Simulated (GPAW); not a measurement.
A calculation with GPAW 26.7.0 of TiAs (ASE script, structure typed inline):

File run.py:

```python
from ase import Atoms
from ase.dft.bandgap import bandgap
from ase.io import write
from ase.units import Bohr, GPa
from gpaw import GPAW, PW
from gpaw.elf import elf_from_dft_calculation

atoms = Atoms(['Ti', 'As'],
              cell=[[3.19461, 0.0, 0.0],
                    [0.0, 3.19461, 0.0],
                    [0.0, 0.0, 3.19461]],
              scaled_positions=[[0.5, 0.5, 0.5],
                                [0.0, 0.0, 0.0]],
              pbc=True)

calc = GPAW(mode=PW(600),
            xc='PBE',
            kpts={'size': (8, 8, 8), 'gamma': True},
            occupations={'name': 'fermi-dirac', 'width': 0.05},
            nbands=19,
            convergence={'density': 1e-05, 'energy': 1e-05},
            maxiter=150,
            txt='gpaw.txt')
atoms.calc = calc
energy = atoms.get_potential_energy()
forces = atoms.get_forces()
stress = atoms.get_stress()
calc.write('gs.gpw')
write('result.traj', atoms)
print(f'Energy: {energy:.6f} eV')
print('Forces (eV/A):')
print(forces.round(4))
print('Stress (GPa):', (stress / GPa).round(3))
print('Fermi level:', round(calc.get_fermi_level(), 4), 'eV')
print(f'Gap: {bandgap(calc)[0]:.4f} eV, direct: {bandgap(calc, direct=True)[0]:.4f} eV')

# fields on the real-space grid
write('density.cube', atoms, data=calc.get_pseudo_density() * Bohr**3)
write('potential.cube', atoms, data=calc.get_electrostatic_potential())
write('elf.cube', atoms, data=elf_from_dft_calculation(calc).data)
```

Potentials or basis: GPAW PAW data sets (gpaw-data 1.2.1), pw.

Launch:

```sh
$ OMP_NUM_THREADS=1 python run.py
```

The cell was built by a generator and needn't be a form met in nature.

Question: Write the same calculation in another form: native input, Cartesian positions.

Answer: As run:

run.py

```python
from ase.io import read
from gpaw import PW
from gpaw.dft import DFT

atoms = read('TiAs.xyz')

dft = DFT(atoms,
          mode=PW(600),
          xc='PBE',
          kpts={'size': (8, 8, 8), 'gamma': True},
          occupations={'name': 'fermi-dirac', 'width': 0.05},
          nbands=19,
          convergence={'density': 1e-05, 'energy': 1e-05},
          maxiter=150,
          txt='gpaw.txt')
print(f'Energy: {dft.calculate_energy():.6f} eV')
print('Forces (eV/A):')
print(dft.calculate_forces().round(4))
print('Stress (eV/A^3):', dft.calculate_stress().round(6))
dft.write_gpw_file('gs.gpw')
```

Contents of TiAs.xyz:

```xyz
2
Lattice="3.1946100000 0.0000000000 0.0000000000 0.0000000000 3.1946100000 0.0000000000 0.0000000000 0.0000000000 3.1946100000" Properties=species:S:1:pos:R:3 pbc="T T T"
Ti     1.5973050000      1.5973050000      1.5973050000
As     0.0000000000      0.0000000000      0.0000000000
```

Potentials or basis: GPAW PAW data sets (gpaw-data 1.2.1), pw.

The run is started by

```console
$ OMP_NUM_THREADS=1 python run.py
```

Both were run:

|  | ASE script, structure typed inline | native input, Cartesian positions |
| --- | --- | --- |
| Pressure | -0.1 GPa | -0.1 GPa |
| Band gap on the k mesh | none (metal or under the smearing width) | none (metal or under the smearing width) |

Keys that steer only the numerical path or the files written may differ.

Time and hardware: two timed runs behind this (PBE single point; inputs of 2 atoms) took 11 s of wall time each, on one thread of Arm Neoverse V2. The hosts were shared with other jobs, which can slow a run.
